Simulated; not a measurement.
A CoAu cell: elements on a hcp lattice, relaxed.

```
Co Au
1.0
     2.74268   -4.72441    0.33097
     2.71907    4.71079   -0.00117
     0.52768   -0.30681    9.07673
Co Au
8 8
Cartesian
  2.9923 -3.8113 6.1573
  3.1556 1.9815 1.3831
  2.8532 0.8376 5.9216
  4.5352 -0.5298 1.6216
  3.1399 -1.1499 3.4956
  2.8346 -2.2934 8.0315
  1.4579 0.2186 7.7957
  3.0015 3.5002 3.2581
  1.8285 -0.4722 1.1848
  1.5853 -1.4939 5.7250
  3.1407 -2.8567 1.3141
  4.3181 -1.4411 5.8536
  1.6796 1.1295 3.5631
  4.4024 1.1816 3.6912
  4.1682 0.1538 8.2303
  2.8470 2.5507 8.1004
```

Method: DFT PBE, scalar-relativistic, plane waves, PAW.

Plane waves to 420 eV, a k mesh through Γ of 3×4×4 on the computed 16-atom cell and Gaussian smearing (0.10 eV); collinear spin from starting moments 3 3 3 3 3 3 3 3 0 0 0 0 0 0 0 0 μB.

Q: Describe its local order.

A: Counting as bonded all pairs within 1.3 times the summed covalent radii:

```
atom → neighbour mean count mean length (Å) spread (Å)
         Au → Au        5.50             2.93        0.23
         Au → Co        7.50             2.73        0.05
         Co → Au        7.50             2.73        0.05
         Co → Co        4.00             2.67        0.25
```

Angles between all pairs of such bonds at an atom (mean ± spread): 97 ± 35° at Au, 98 ± 35° at Co.

Q: Does it have a gap?

A: It has no gap on the mesh. One magnetic start was tried.

The final mesh leaves forces up to 0.21 eV/Å and stresses up to 1.7 GPa: the relaxation ran on a coarser mesh, so the cell's shape, its bonds and its energy belong partly to that mesh.

The relaxation stopped before its thresholds.

The k mesh is coarse. Spin-orbit coupling is left out, which matters for the bands of heavy elements.

Cost: 2 runs of about 63 core-minutes in all (earlier runs that led there not counted), on AMD EPYC 7R43 (Zen 3) (shared hosts).